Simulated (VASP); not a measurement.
# AlN in VASP: further runs, part 2 of 2

VASP 6.6.1.

### 4 Single point, PBE+D3(BJ) (biaxial strain -0.020, atoms relaxed)

INCAR reads:

```
  PREC = Accurate
  ENCUT = 520
  EDIFF = 1E-6
  ISMEAR = 0
  SIGMA = 0.02
  LREAL = F
  LASPH = T
  NELM = 100
  ALGO = Fast
  ISIF = 2
  LWAVE = F
  LCHARG = F
  LDIPOL = T
  IDIPOL = 3
  DIPOL = 0.5 0.5 0.500
  GGA = PE
  IVDW = 12
  NBANDS = 11
```

KPOINTS reads:

```
Automatic mesh
0
Gamma
  9 9 1
```

POSCAR reads:

```
AlN
1.0
    3.0590056066      0.0000000000      0.0000000000
   -1.5295028033      2.6491765656      0.0000000000
    0.0000000000      0.0000000000     28.0000000000
Al N
1 1
Direct
    0.3333333333      0.6666666667      0.5000000000
    0.6666666667      0.3333333333      0.5000000000
```

Potentials or basis: VASP PAW PBE potentials, release 64 (Al, N).

Command:

```bash
$ cat potpaw_PBE.64/Al/POTCAR potpaw_PBE.64/N/POTCAR > POTCAR
$ mpirun -np 1 vasp_std > vasp.out
```

OUTCAR:

```text
PREC = Accurate
   ENCUT = 520
   EDIFF = 1E-6
   ISMEAR = 0
   LREAL = F
   LASPH = T
   NELM = 100
   ISIF = 2
   GGA = PE
   IVDW = 12
 IVDW          = 12

 ion  position               nearest neighbor table
   1  0.333  0.667  0.500-   2 1.77   2 1.77   2 1.77
   2  0.667  0.333  0.500-   1 1.77   1 1.77   1 1.77

  LATTYP: Found a hexagonal cell.
 ALAT       =     3.0590056066
 C/A-ratio  =     9.1533013014

  Lattice vectors:

 A1 = (   3.0590056066,   0.0000000000,   0.0000000000)
 A2 = (  -1.5295028033,   2.6491765656,   0.0000000000)
 A3 = (   0.0000000000,   0.0000000000,  28.0000000000)

Analysis of symmetry for initial positions (statically):
=====================================================================
 Subroutine PRICEL returns:
 Original cell was already a primitive cell.

 Routine SETGRP: Setting up the symmetry group for a
 hexagonal supercell.

 Subroutine GETGRP returns: Found 12 space group operations
 (whereof 12 operations were pure point group operations)
 out of a pool of 24 trial point group operations.

The static configuration has the point symmetry D_3h.

Analysis of symmetry for dynamics (positions and initial velocities):
=====================================================================
 Subroutine PRICEL returns:
 Original cell was already a primitive cell.

 Routine SETGRP: Setting up the symmetry group for a
 hexagonal supercell.

 Subroutine GETGRP returns: Found 12 space group operations
 (whereof 12 operations were pure point group operations)
 out of a pool of 24 trial point group operations.

The dynamic configuration has the point symmetry D_3h.

 Subroutine INISYM returns: Found 12 space group operations
 (whereof 12 operations are pure point group operations),
 and found     1 'primitive' translations

----------------------------------------------------------------------------------------

                                     Primitive cell

  volume of cell :     226.9077

  direct lattice vectors                    reciprocal lattice vectors
     3.059005607  0.000000000  0.000000000     0.326903618  0.188737892  0.000000000
    -1.529502803  2.649176566  0.000000000     0.000000000  0.377475784  0.000000000
     0.000000000  0.000000000 28.000000000     0.000000000  0.000000000  0.035714286

  length of vectors
     3.059005607  3.059005607 28.000000000     0.377475784  0.377475784  0.035714286

  position of ions in fractional coordinates (direct lattice)
     0.333333333  0.666666667  0.500000000
     0.666666667  0.333333333  0.500000000

  ion indices of the primitive-cell ions
   primitive index   ion index
                 1           1
                 2           2

----------------------------------------------------------------------------------------

 KPOINTS: Automatic mesh

Automatic generation of k-mesh.
 Grid dimensions read from file:
 generate k-points for:    9    9    1

 Generating k-lattice:

  Cartesian coordinates                     Fractional coordinates (reciprocal lattice)
     0.036322624  0.020970877  0.000000000     0.111111111  0.000000000  0.000000000
     0.000000000  0.041941754  0.000000000     0.000000000  0.111111111  0.000000000
[... 32 lines left out ...]
   ions per type =               1   1
   NGX,Y,Z   is equivalent  to a cutoff of  13.04, 13.04, 12.47 a.u.
   NGXF,Y,Z  is equivalent  to a cutoff of  26.09, 26.09, 24.94 a.u.
 SYSTEM =  unknown system
   PREC   = accura    normal or accurate (medium, high low for compatibility)
   ISTART =      0    job   : 0-new  1-cont  2-samecut
   ICHARG =      2    charge: 1-file 2-atom 10-const
   ISPIN  =      1    spin polarized calculation?
   LNONCOLLINEAR =      F non collinear calculations
   LSORBIT =      F    spin-orbit coupling
   LASPH  =      T    aspherical Exc in radial PAW
   ENCUT  =  520.0 eV  38.22 Ry    6.18 a.u.   5.69  5.69 52.06*2*pi/ulx,y,z
   NELM   =    100;   NELMIN=  2; NELMDL= -5     # of ELM steps
   EDIFF  = 0.1E-05   stopping-criterion for ELM
   LREAL  =      F    real-space projection
   EDIFFG = 0.1E-04   stopping-criterion for IOM
   NSW    =      0    number of steps for IOM
   IBRION =     -1    ionic relax: 0-MD 1-quasi-New 2-CG
   NFREE  =      0    steps in history (QN), initial steepest desc. (CG)
   ISIF   =      2    stress and relaxation
   ISYM   =      2    0-nonsym 1-usesym 2-fastsym
   POTIM  = 0.5000    time-step for ionic-motion
   TEBEG  =    0.0;   TEEND  =   0.0 temperature during run
   PSTRESS=    0.0 pullay stress
   NELECT =       8.0000    total number of electrons
   NUPDOWN=      -1.0000    fix difference up-down
   EMIN   =  10.00;   EMAX   =-10.00  energy-range for DOS
   EFERMI =   0.00;   METHOD = LEGACY
   ISMEAR =     0;   SIGMA  =   0.02  broadening in eV -4-tet -1-fermi 0-gaus
   EFERMI_NEDOS =   21; number of points for ismear=-14 and -15
   IALGO  =     68    algorithm
   IMIX   =      4    mixing-type and parameters
     AMIX     =   0.40;   BMIX     =  1.00
     AMIX_MAG =   1.60;   BMIX_MAG =  1.00
  volume/ion in A,a.u.               =     113.45       765.62
  Fermi-wavevector in a.u.,A,eV,Ry     =   0.536811  1.014427  3.920743  0.288167
  Thomas-Fermi vector in A             =   1.562301
   LORBIT       =      0    0 simple, 1 ext, 2 COOP (PROOUT), +10 PAW based schemes
   GGA     = PE    functional components
   LHFCALC =     F    Hartree Fock is set to
   AEXX    =    0.0000 exact exchange contribution
   IVDW    =    12    specifies the selected vdW correction
   LEPSILON=     F    determine dielectric tensor
   LRPA    =     F    only Hartree local field effects (RPA)
 non-spin polarized calculation
 RMM-DIIS sequential band-by-band and
 Gauss-broadening in eV      SIGMA  =   0.02
  energy-cutoff  :      520.00
  volume of cell :      226.91
 maximum number of plane-waves:      6129
 NGX is ok and might be reduce to    24
   NGX = 11   NGY = 11   NGZ =105

 dipolmoment           0.000000      0.000000      0.000000 electrons x Angstroem

 number of electron       7.9999997 magnetization

 dipolmoment           0.000000      0.000000     -0.000000 electrons x Angstroem

 Free energy of the ion-electron system (eV)
  ---------------------------------------------------
  ext. energy  EPLUGINS =         0.00000000
  ---------------------------------------------------
  free energy    TOTEN  =       -13.81397766 eV

  energy without entropy =      -13.81397766  energy(sigma->0) =      -13.81397766

 E-fermi :  -4.2072     XC(G=0):  -1.5440

 val. band max:       -4.2957005422   @ k =   0.3333   0.3333   0.0000
 cond. band min:      -1.2117313065   @ k =   0.0000   0.0000   0.0000
 fundamental gap:      3.0839692357
 Fermi energy:        -4.2072492165

 k-point     1 :       0.0000    0.0000    0.0000
  band No.  band energies     occupation
      1     -18.1487      2.00000
      2      -6.6810      2.00000
      3      -4.9312      2.00000
      4      -4.9312      2.00000
      5      -1.2117      0.00000
      6       0.5998      0.00000
      7       0.9885      0.00000
      8       1.3512      0.00000
      9       1.4062      0.00000
     10       2.2745      0.00000
     11       2.3066      0.00000
[... 141 lines left out ...]
 k-point    12 :       0.3333    0.3333    0.0000
  band No.  band energies     occupation
      1     -16.4215      2.00000
      2      -8.0803      2.00000
      3      -7.9860      2.00000
      4      -4.2957      2.00000
      5       2.0276      0.00000
      6       4.1697      0.00000
      7       4.2126      0.00000
      8       5.2113      0.00000
      9       6.6519      0.00000
     10       7.4904      0.00000
     11       7.9630      0.00000

------------------------ aborting loop because EDIFF is reached ----------------------------------------

 vacuum level on the upper side and lower side of the slab       (xc-potential included)        -0.008        -0.008

 Edisp (eV)   -0.19304

 E8    (eV) :    -0.0794

  FORCE on cell =-STRESS in cart. coord.  units (eV):
  Direction    XX          YY          ZZ          XY          YZ          ZX
  --------------------------------------------------------------------------------------
  -------------------------------------------------------------------------------------
  Total       2.34574     2.34574    -0.01166     0.00000    -0.00000     0.00000
  in kB      16.56306    16.56306    -0.08233     0.00000    -0.00000     0.00000
  external pressure =       11.01 kB  Pullay stress =        0.00 kB

 VOLUME and BASIS-vectors are now :
 -----------------------------------------------------------------------------
  energy-cutoff  :      520.00
  volume of cell :      226.91
      direct lattice vectors                 reciprocal lattice vectors
     3.059005607  0.000000000  0.000000000     0.326903618  0.188737892  0.000000000
    -1.529502803  2.649176566  0.000000000     0.000000000  0.377475784  0.000000000
     0.000000000  0.000000000 28.000000000     0.000000000  0.000000000  0.035714286

 POSITION                                       TOTAL-FORCE (eV/Angst)
 -----------------------------------------------------------------------------------
     -0.00000      1.76612     14.00000         0.000000      0.000000      0.000000
      1.52950      0.88306     14.00000         0.000000      0.000000      0.000000
 -----------------------------------------------------------------------------------
    total drift:                               -0.000001      0.000001      0.000000

  FREE ENERGIE OF THE ION-ELECTRON SYSTEM (eV)
  ---------------------------------------------------
  free  energy   TOTEN  =       -14.0070145314 eV

  energy  without entropy=      -14.0070145314  energy(sigma->0) =      -14.00701453

 vacuum level on the upper side and lower side of the slab         1.026         1.026
```

OSZICAR:

```text
N       E                     dE             d eps       ncg     rms          rms(c)
DAV:   1     0.635799875708E+02    0.63580E+02   -0.25878E+03   264   0.470E+02
DAV:   2    -0.674439759997E+01   -0.70324E+02   -0.59617E+02   388   0.102E+02
DAV:   3    -0.178344779675E+02   -0.11090E+02   -0.11068E+02   353   0.551E+01
[... 13 lines left out ...]
RMM:  17    -0.138139071343E+02   -0.37504E-04   -0.11006E-05   405   0.168E-02    0.269E-03
RMM:  18    -0.138139576781E+02   -0.50544E-04   -0.70261E-06   374   0.859E-03    0.159E-03
RMM:  19    -0.138139687759E+02   -0.11098E-04   -0.15417E-06   368   0.458E-03    0.942E-04
RMM:  20    -0.138139767619E+02   -0.79860E-05   -0.43568E-07   350   0.284E-03    0.649E-04
RMM:  21    -0.138139776569E+02   -0.89498E-06   -0.73747E-08   341   0.158E-03
   1 F= -.14007015E+02 E0= -.14007015E+02  d E =-.892471E-12
```

stdout:

```text
POSCAR found type information on POSCAR AlN
 POSCAR found :  2 types and       2 ions
 scaLAPACK will be used
 LDA part: xc-table for (Slater+PW92), standard interpolation
 POSCAR, INCAR and KPOINTS ok, starting setup
 FFT: planning ... GRIDC
 FFT: planning ... GRID_SOFT
 FFT: planning ... GRID
 WAVECAR not read
 entering main loop
```

Wall time 76 s (1 thread of Intel Xeon Platinum 8488C (Sapphire Rapids), shared host); peak memory 0.34 GiB.

Results:

| Property | Result |
| --- | --- |
| Free energy | -14.0070 eV |
| Band gap on the k mesh | 3.08 eV, indirect (least direct gap 3.72 eV) |
| Dispersion energy per atom | -0.097 eV |
